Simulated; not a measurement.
**What a trial cell of Cu3Pt relaxes into**

Computed with DFT r2SCAN, scalar-relativistic, plane waves, PAW. Cutoff 500 eV, Γ-centred k mesh, Gaussian smearing, no spin polarisation in the final step.

The start puts Cu3Pt on the BiF3 (D0_3) structure type (Fm-3m, No. 225), with Pt in place of Bi, Cu in place of F, at a guessed volume.

```xyz
4
Lattice="0.0000 3.0117 3.0117 3.0117 0.0000 3.0117 3.0117 3.0117 0.0000" Properties=species:S:1:pos:R:3 pbc="T T T"
Cu    3.0117    3.0117    3.0117
Cu    1.5059    1.5059    1.5059
Cu    4.5176    4.5176    4.5176
Pt    0.0000    0.0000    0.0000
```

Cell and atoms relax at zero pressure; the relaxation can't lower the symmetry of the start. After a coarse first stage the cell is made exact in the group found at 0.06 Å.

Formation energies are uncorrected and refer to the elements' standard structures at the same level.

Task: Which crystal results?

Result: It keeps Fm-3m (No. 225). The result has the BiF3 (D0_3) structure. Conventional cell: a = 5.858 Å. Cu on Wyckoff site b (1 atom of the primitive cell) is coordinated by 8 Cu at 2.54 Å and 6 Pt at 2.93 Å; Cu on Wyckoff site c (2 atoms of the primitive cell) is coordinated by 4 Cu at 2.54 Å, 4 Pt at 2.54 Å and 6 Cu at 2.93 Å; Pt is coordinated by 8 Cu at 2.54 Å and 6 Cu at 2.93 Å.

```xyz
4
Lattice="0.0000 2.9292 2.9292 2.9292 0.0000 2.9292 2.9292 2.9292 0.0000" Properties=species:S:1:pos:R:3 pbc="T T T"
Cu    2.9292    2.9292    2.9292
Cu    1.4646    1.4646    1.4646
Cu    4.3938    4.3938    4.3938
Pt    0.0000    0.0000    0.0000
```

Task: What are its volume, energy, density and gap?

Result: The volume per atom is 12.57 Å³, the density is 12.74 g/cm³ and the energy over the elements is -0.10 eV/atom. The gap on the 14×14×14 mesh is 0 eV (a metal).

The final run used a 14×14×14 mesh on its 4-atom cell and 0.10 eV smearing. For metals, differences of a few meV/atom aren't resolved. Spin–orbit coupling is left out. A structure relaxed within its symmetry needn't be a true minimum.

Cost: 3 runs of about 3.7 core-minutes in all, on AMD EPYC 7R43 (Zen 3) (shared hosts).